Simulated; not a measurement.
All numbers below come from an electronic-structure code, DFT PBE, scalar-relativistic, plane waves, PAW. Settings: cutoff 420 eV, Γ-centred meshes spaced at most about 0.3 Å⁻¹ (2π included), Gaussian smearing. No spin polarisation.

All energies are static (0 K, no zero-point motion).

Question: Which of these relaxed structures of ZnIn2O4 is the lowest in energy?
A.

Space group Fd-3m:1 (No. 227). a = 9.043 Å, b = 9.043 Å, c = 9.043 Å, α = 90.00°, β = 90.00°, γ = 90.00°
| atom | site | symmetry | x | y | z |
| --- | --- | --- | --- | --- | --- |
| Zn | 8a | -43m | 0.5000 | 0.0000 | 0.5000 |
| In | 16d | .-3m | 0.1250 | 0.6250 | 0.1250 |
| O | 32e | .3m | 0.8689 | 0.1311 | 0.1311 |

B.

Space group Imma (No. 74). a = 6.330 Å, b = 6.460 Å, c = 8.994 Å, α = 90.00°, β = 90.00°, γ = 90.00°
```
atom  site  symmetry       x       y       z
  Zn    4c     .2/m. 0.2500  0.2500  0.2500
  In    4e       mm2  0.0000  0.2500  0.6312
  In    4a     2/m.. 0.5000  0.0000  0.5000
   O    8i       .m. 0.7347  0.2500  0.4908
   O    8h       m.. 0.5000  0.0229  0.2582
```

C.

Space group R3m:H (No. 160). a = 3.516 Å, b = 3.516 Å, c = 26.633 Å, α = 90.00°, β = 90.00°, γ = 120.00°
| atom | site | symmetry | x | y | z |
| --- | --- | --- | --- | --- | --- |
| Zn | 3a | 3m | 0.6667 | 0.3333 | 0.1131 |
| In | 3a | 3m | 0.0000 | 0.0000 | 0.2137 |
| In | 3a | 3m | 0.0000 | 0.0000 | 0.0014 |
| O | 3a | 3m | 0.0000 | 0.0000 | 0.1301 |
| O | 3a | 3m | 0.6667 | 0.3333 | 0.0378 |
| O | 3a | 3m | 0.6667 | 0.3333 | 0.2089 |
| O | 3a | 3m | 0.0000 | 0.0000 | 0.2950 |

D.

Space group I-42m (No. 121). a = 5.021 Å, b = 5.021 Å, c = 9.182 Å, α = 90.00°, β = 90.00°, γ = 90.00°
```csv
atom,site,symmetry,x,y,z
Zn,2b,-42m,0.5000,0.5000,0.0000
In,4d,-4..,0.0000,0.5000,0.2500
O,8i,..m,0.7188,0.7188,0.1325
```

Answer: A. The next of these, B, lies 34 meV/atom higher. Forms: A spinel type, Fd-3m; B Imma; C R3m; D I-42m. Counting O atoms around In and Zn (those within 1.25 times the shortest such distance or 1.15 times the sum of covalent radii, 1.27 where that leaves under three; a slash parts the counts of unlike sites): A has Zn 4, In 6; B has Zn 6, In 4/6; C has Zn 4, In 5/6; D has Zn 4, In 4. Origin: A, reached from a Materials Project cell, among other starts; B, C and D, invented.

Cells relaxed within their symmetry can be saddle points. Some types were kept out of the candidates beforehand, so the set may lack a known form.
